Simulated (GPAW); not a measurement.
# FeB (Pm-3m) in GPAW: reference runs

How does FeB come out in PBE? The cell is run as given.

Everything below comes from runs of GPAW 26.7.0. Logs are shortened: lines on timing, memory, paths and dates and some standing lists are left out, and cuts for length are marked. The log counts tension as positive stress, the text compression.

## (1) The crystal as given

Symmetry: Pm-3m, No. 221, cubic system. Conventional cell: a = 2.484 Å, b = 2.484 Å, c = 2.484 Å, α = 90.00°, β = 90.00°, γ = 90.00°. Around Fe (site symmetry m-3m) lie 8 B at 2.15 Å. B (site symmetry m-3m) is surrounded by 8 Fe at 2.15 Å.

The cell was built by a generator and needn't be a form met in nature.

## (2) Single point, PBE, collinear spin, ferromagnetic start

File run.py:

```python
from ase import Atoms
from ase.dft.bandgap import bandgap
from ase.io import write
from ase.units import Bohr, GPa
from gpaw import GPAW, PW
from gpaw.elf import elf_from_dft_calculation

atoms = Atoms(['Fe', 'B'],
              cell=[[2.48447, 0.0, 0.0],
                    [0.0, 2.48447, 0.0],
                    [0.0, 0.0, 2.48447]],
              scaled_positions=[[0.0, 0.0, 0.0],
                                [0.5, 0.5, 0.5]],
              pbc=True)
atoms.set_initial_magnetic_moments([3.0, 0.0])

calc = GPAW(mode=PW(800),
            xc='PBE',
            kpts={'size': (11, 11, 11), 'gamma': True},
            occupations={'name': 'fermi-dirac', 'width': 0.05},
            nbands=15,
            convergence={'density': 1e-05, 'energy': 1e-05},
            maxiter=150,
            txt='gpaw.txt')
atoms.calc = calc
energy = atoms.get_potential_energy()
forces = atoms.get_forces()
stress = atoms.get_stress()
calc.write('gs.gpw')
write('result.traj', atoms)
print(f'Energy: {energy:.6f} eV')
print('Forces (eV/A):')
print(forces.round(4))
print('Stress (GPa):', (stress / GPa).round(3))
print('Moments:', calc.get_magnetic_moments().round(3))
print('Fermi level:', round(calc.get_fermi_level(), 4), 'eV')
print(f'Gap: {bandgap(calc)[0]:.4f} eV, direct: {bandgap(calc, direct=True)[0]:.4f} eV')

# fields on the real-space grid
write('density.cube', atoms, data=calc.get_pseudo_density() * Bohr**3)
write('potential.cube', atoms, data=calc.get_electrostatic_potential())
write('spin.cube', atoms, data=(calc.get_pseudo_density(spin=0) - calc.get_pseudo_density(spin=1)) * Bohr**3)
write('elf.cube', atoms, data=elf_from_dft_calculation(calc).data)
```

Potentials or basis: GPAW PAW data sets (gpaw-data 1.2.1), pw.

Command:

```
$ OMP_NUM_THREADS=1 python run.py
```

gpaw.txt:

```text
__  _  _
 | _ |_)|_||  |
 |__||  | ||/\| - 26.7.0

Input parameters:
  mode=PW(ecut=800.0),
  convergence={'density': 1e-05, 'energy': 1e-05},
  kpts=MonkhorstPack(size=(11, 11, 11), gamma=True),
  maxiter=150,
  nbands=15,
  occupations=Occupations(name='fermi-dirac', width=0.05),
  xc=XC(name='PBE')

Diagonalizing LCAO Hamiltonian
Converting LCAO to pw mode
   .-----.
  /|     |
 * |     |
 | .-B---.
 |/     /
 Fe----*

Atoms  # Å, Bohr magnetons
|   | symbol |        x |        y |        z |    initial magnetic moments |
|---|--------|----------|----------|----------|-----------------------------|
| 0 |     Fe | 0.000000 | 0.000000 | 0.000000 | ( 0.0000,  0.0000,  3.0000) |
| 1 |      B | 1.242235 | 1.242235 | 1.242235 | ( 0.0000,  0.0000,  0.0000) |

Unit cell  # Å
| periodic |        x |        y |        z |  lengths |    angles |
|----------|----------|----------|----------|----------|-----------|
|      yes | 2.484470 | 0.000000 | 0.000000 | 2.484470 | 90.000000 |
|      yes | 0.000000 | 2.484470 | 0.000000 | 2.484470 | 90.000000 |
|      yes | 0.000000 | 0.000000 | 2.484470 | 2.484470 | 90.000000 |

Number of symmetries: 48
Symmetry operations  # r_c * U_cc + t_c -> r_c
|    | kind |            matrix            |
|----|------|------------------------------|
|  0 |  E   |  1, 0, 0,  0, 1, 0,  0, 0, 1 |
|  1 |  σ   |  1, 0, 0,  0, 1, 0,  0, 0,-1 |
|  2 |  σ   |  1, 0, 0,  0, 0, 1,  0, 1, 0 |
|  3 |  C4  |  1, 0, 0,  0, 0, 1,  0,-1, 0 |
|  4 |  C4  |  1, 0, 0,  0, 0,-1,  0, 1, 0 |
|  5 |  σ   |  1, 0, 0,  0, 0,-1,  0,-1, 0 |
|  6 |  σ   |  1, 0, 0,  0,-1, 0,  0, 0, 1 |
|  7 |  C2  |  1, 0, 0,  0,-1, 0,  0, 0,-1 |
|  8 |  σ   |  0, 1, 0,  1, 0, 0,  0, 0, 1 |
|  9 |  C2  |  0, 1, 0,  1, 0, 0,  0, 0,-1 |
| 10 |  C3  |  0, 1, 0,  0, 0, 1,  1, 0, 0 |
| 11 |  S6  |  0, 1, 0,  0, 0, 1, -1, 0, 0 |
| 12 |  S6  |  0, 1, 0,  0, 0,-1,  1, 0, 0 |
| 13 |  C3  |  0, 1, 0,  0, 0,-1, -1, 0, 0 |
| 14 |  C4  |  0, 1, 0, -1, 0, 0,  0, 0, 1 |
| 15 |  S4  |  0, 1, 0, -1, 0, 0,  0, 0,-1 |
| 16 |  C3  |  0, 0, 1,  1, 0, 0,  0, 1, 0 |
| 17 |  S6  |  0, 0, 1,  1, 0, 0,  0,-1, 0 |
| 18 |  σ   |  0, 0, 1,  0, 1, 0,  1, 0, 0 |
| 19 |  C4  |  0, 0, 1,  0, 1, 0, -1, 0, 0 |
| 20 |  C2  |  0, 0, 1,  0,-1, 0,  1, 0, 0 |
| 21 |  S4  |  0, 0, 1,  0,-1, 0, -1, 0, 0 |
| 22 |  S6  |  0, 0, 1, -1, 0, 0,  0, 1, 0 |
| 23 |  C3  |  0, 0, 1, -1, 0, 0,  0,-1, 0 |
| 24 |  S6  |  0, 0,-1,  1, 0, 0,  0, 1, 0 |
| 25 |  C3  |  0, 0,-1,  1, 0, 0,  0,-1, 0 |
| 26 |  C4  |  0, 0,-1,  0, 1, 0,  1, 0, 0 |
| 27 |  σ   |  0, 0,-1,  0, 1, 0, -1, 0, 0 |
| 28 |  S4  |  0, 0,-1,  0,-1, 0,  1, 0, 0 |
| 29 |  C2  |  0, 0,-1,  0,-1, 0, -1, 0, 0 |
| 30 |  C3  |  0, 0,-1, -1, 0, 0,  0, 1, 0 |
| 31 |  S6  |  0, 0,-1, -1, 0, 0,  0,-1, 0 |
| 32 |  C4  |  0,-1, 0,  1, 0, 0,  0, 0, 1 |
| 33 |  S4  |  0,-1, 0,  1, 0, 0,  0, 0,-1 |
| 34 |  S6  |  0,-1, 0,  0, 0, 1,  1, 0, 0 |
| 35 |  C3  |  0,-1, 0,  0, 0, 1, -1, 0, 0 |
| 36 |  C3  |  0,-1, 0,  0, 0,-1,  1, 0, 0 |
| 37 |  S6  |  0,-1, 0,  0, 0,-1, -1, 0, 0 |
| 38 |  σ   |  0,-1, 0, -1, 0, 0,  0, 0, 1 |
| 39 |  C2  |  0,-1, 0, -1, 0, 0,  0, 0,-1 |
| 40 |  σ   | -1, 0, 0,  0, 1, 0,  0, 0, 1 |
| 41 |  C2  | -1, 0, 0,  0, 1, 0,  0, 0,-1 |
| 42 |  C2  | -1, 0, 0,  0, 0, 1,  0, 1, 0 |
| 43 |  S4  | -1, 0, 0,  0, 0, 1,  0,-1, 0 |
| 44 |  S4  | -1, 0, 0,  0, 0,-1,  0, 1, 0 |
| 45 |  C2  | -1, 0, 0,  0, 0,-1,  0,-1, 0 |
| 46 |  C2  | -1, 0, 0,  0,-1, 0,  0, 0, 1 |
| 47 |  i   | -1, 0, 0,  0,-1, 0,  0, 0,-1 |

BZ-sampling:
  Number of BZ points: 1331
  Number of IBZ points: 56

  Monkhorst-Pack size: [11, 11, 11]
  Monkhorst-Pack shift: [0, 0, 0]

K-points  # in reciprocal-cell coordinates
|     |                                coordinates |     weight |
|-----|--------------------------------------------|------------|
|   0 | (  0.00000000,   0.00000000,   0.00000000) | 0.00075131 |
|   1 | (  0.09090909,   0.00000000,   0.00000000) | 0.00450789 |
|   2 | (  0.09090909,   0.09090909,   0.00000000) | 0.00901578 |
|   3 | (  0.09090909,   0.09090909,   0.09090909) | 0.00601052 |
|   4 | (  0.18181818,   0.00000000,   0.00000000) | 0.00450789 |
|   5 | (  0.18181818,   0.09090909,   0.00000000) | 0.01803156 |
|   6 | (  0.18181818,   0.09090909,   0.09090909) | 0.01803156 |
|   7 | (  0.18181818,   0.18181818,   0.00000000) | 0.00901578 |
|   8 | (  0.18181818,   0.18181818,   0.09090909) | 0.01803156 |
|   9 | (  0.18181818,   0.18181818,   0.18181818) | 0.00601052 |
| ... |                                            |            |
|  55 | (  0.45454545,   0.45454545,   0.45454545) | 0.00601052 |

Plane wave coefficients: 804
Cutoff: 800.0 eV

Spin-components: 2 (collinear spins)
Bands:           15
Projectors:      11
Spin-degeneracy: 1
Datatype:        complex128

Parallelization:
  kpt:    1
  domain: 1
  band:   1

Density:
  Valence electrons: 11.0
  Components: 2
  Grid points: [18 18 18]
  Charge: 0.0  # |e|

Potential:
  Grid points: [18 18 18]

species:
  Fe:
    name:    Iron
    Z:       26.0
    valence: 8
    core:    18
    charge:  0.0  # [|e|]
    compensation charges:
      type: gauss
      rc: 0.33  # [Å]
      lmax: 2
    cutoffs:
      filter: 2.06  # [Å]
      core: 2.67  # [Å]
    projectors
    | kind |    occ | energy [eV] | rcut [Å] |
    |------|--------|-------------|----------|
    |   4s |  2.000 |      -5.291 |    1.164 |
    |   4p |  0.000 |      -1.326 |    1.058 |
    |   3d |  6.000 |      -7.505 |    1.058 |
    |    s |        |      21.920 |    1.164 |
    |    p |        |      25.885 |    1.058 |
    |    d |        |      19.706 |    1.058 |

    Using partial waves for Fe as LCAO basis

  B:
    name:    Boron
    Z:       5.0
    valence: 3
    core:    2
    charge:  0.0  # [|e|]
    compensation charges:
      type: gauss
      rc: 0.20  # [Å]
      lmax: 2
    cutoffs:
      filter: 1.14  # [Å]
      core: 1.38  # [Å]
    projectors
    | kind |    occ | energy [eV] | rcut [Å] |
    |------|--------|-------------|----------|
    |   2s |  2.000 |      -9.443 |    0.635 |
    |   2p |  1.000 |      -3.606 |    0.635 |
    |    s |        |      17.768 |    0.635 |
    |    p |        |      23.605 |    0.635 |
    |    d |        |       0.000 |    0.635 |

    Using partial waves for B as LCAO basis

Reference energy: -35288.944167  # eV

eigensolver:
  PPCG
  Converge bands: occupied
  niter=2

density mixing:
  MSR1-Mixer
  Pratt-step length: 0.05
  Maximum mixing coefficient: 0.75
  Old densities: 10
  SVD Regularization: 0.005
  Good broyden scale: 1.0
  Trust region scale: 1.0
  Backstep threshold: 4.0
  History deletion threshold: 6.0
  Fourier metric: weight=20.0, sigma=0.015

occupation numbers:
  Fermi-Dirac:
    width: 0.0500  # eV

poisson solver:
  ecut: 6400.0  # eV

xc functional:
  name: PBE with 2 nearest neighbor stencil

convergence criteria:
- Maximum integral of absolute [dens]ity change: 1e-05 electrons / valence electron
- Maximum [total energy] change in last 3 cyles: 1e-05 eV / valence electron
- Maximum integral of absolute [eigenst]ate change: 4e-08 eV^2 / valence electron
maximum number of iterations: 150

SCF iterations
|iter     | |      energy | eigst |  dens |  magmom |
|---------|-|-------------|-------|-------|---------|
|iter:   1| |  -15.176123 | +0.30 |       |  +3.0062|
|iter:   2| |  -15.153733 | -1.90 | -0.71 |  +2.9285|
|iter:   3| |  -15.553237 | -2.20 | -0.76 |  +2.0085|
|iter:   4| |  -15.813735 | -1.79 | -0.93 |  +0.0081|
|iter:   5| |  -15.875313 | -2.67 | -1.25 |  +0.1145|
|iter:   6| |  -15.892072 | -2.69 | -1.46 |  +0.1068|
|iter:   7| |  -15.894444 | -4.09 | -1.99 |  +0.1419|
|iter:   8| |  -15.895469 | -4.71 | -2.52 |  +0.1586|
|iter:   9| |  -15.895775 | -5.34 | -3.07 |  +0.1555|
|iter:  10| |  -15.895900 | -5.91 | -3.09 |  +0.1386|
|iter:  11| |  -15.896176 | -5.28 | -3.02 |  +0.1137|
|iter:  12| |  -15.896415 | -5.29 | -3.03 |  +0.0861|
|iter:  13| |  -15.896613 | -5.22 | -3.06 |  +0.0582|
|iter:  14| |  -15.896668 | -4.24 | -3.14 |  -0.0403|
|iter:  15| |  -15.896765 | -4.94 | -3.02 |  +0.0032|
|iter:  16| |  -15.896767c| -6.57 | -3.55 |  -0.0006|
|iter:  17| |  -15.896767c| -7.78c| -4.40 |  -0.0003|
|iter:  18| |  -15.896767c| -7.72c| -4.77 |  +0.0004|
|iter:  19| |  -15.896767c| -7.64c| -5.13c|  -0.0001|

Converged in 19 steps
Energy contributions relative to reference atoms: (reference = -35288.944167)

Energy contributions:
  Kinetic:          11.954678
  Coulomb:          -9.371455
  Zero:              0.157810
  External:          0.000000
  Xc:              -18.630704
  Entropy:          -0.014192
  Spinorbit:         0.000000
  ----------------------------
  Free energy:     -15.903863
  Extrapolated:    -15.896767

dipole moment: (-6.076749, -6.076749, -6.076749)  # |e|*Ang

Total magnetic moment: (0.000000, 0.000000, -0.000088)

Local magnetic moments
|        x |        y |         z |
|----------|----------|-----------|
| 0.000000 | 0.000000 | -0.000084 |  # Fe   0
| 0.000000 | 0.000000 |  0.000000 |  # B    1

Fermi level: 12.640
Eigenvalues  # (at kpt = [0.000, 0.000, 0.000])
| band index |      eig [eV] | occ [0-1] |      eig [eV] | occ [0-1] |
|------------|---------------|-----------|---------------|-----------|
|          0 |        -0.877 |     1.000 |        -0.877 |     1.000 |
|          1 |         9.145 |     1.000 |         9.144 |     1.000 |
|          2 |         9.145 |     1.000 |         9.144 |     1.000 |
|          3 |        12.877 |     0.009 |        12.877 |     0.009 |
|          4 |        12.877 |     0.009 |        12.877 |     0.009 |
|          5 |        12.877 |     0.009 |        12.877 |     0.009 |
|          6 |        16.703 |     0.000 |        16.703 |     0.000 |
|          7 |        16.703 |     0.000 |        16.703 |     0.000 |
|          8 |        16.703 |     0.000 |        16.703 |     0.000 |
|          9 |        28.487 |     0.000 |        28.487 |     0.000 |
|         10 |        28.487 |     0.000 |        28.487 |     0.000 |
|        ... |               |           |               |           |
|         14 |        38.852 |     0.000 |        38.852 |     0.000 |

No gap
No difference between direct/indirect transitions

Forces  # eV/Ang
|        x |        y |        z |
|----------|----------|----------|
| -0.00000 | -0.00000 | -0.00000 |  # Fe   0
|  0.00000 |  0.00000 | -0.00000 |  # B    1

Stress tensor  # eV/Ang^3
|         x |         y |         z |
|-----------|-----------|-----------|
| -0.019934 |  0.000000 |  0.000000 |
|  0.000000 | -0.019934 |  0.000000 |
|  0.000000 |  0.000000 | -0.019934 |

# Writing to gs.gpw (mode='')
```

Run time: 46 s. Hardware: 1 thread of Arm Neoverse V2, shared host; peak memory 0.16 GiB.

What came out:

```
Free energy            : -15.9039 eV
Pressure               : 3.2 GPa
Band gap on the k mesh : none (metal or under the smearing width)
Net moment             : 0.00 μB per cell
```

Caveat: the starting moments collapsed, and a magnetic state may lie lower.
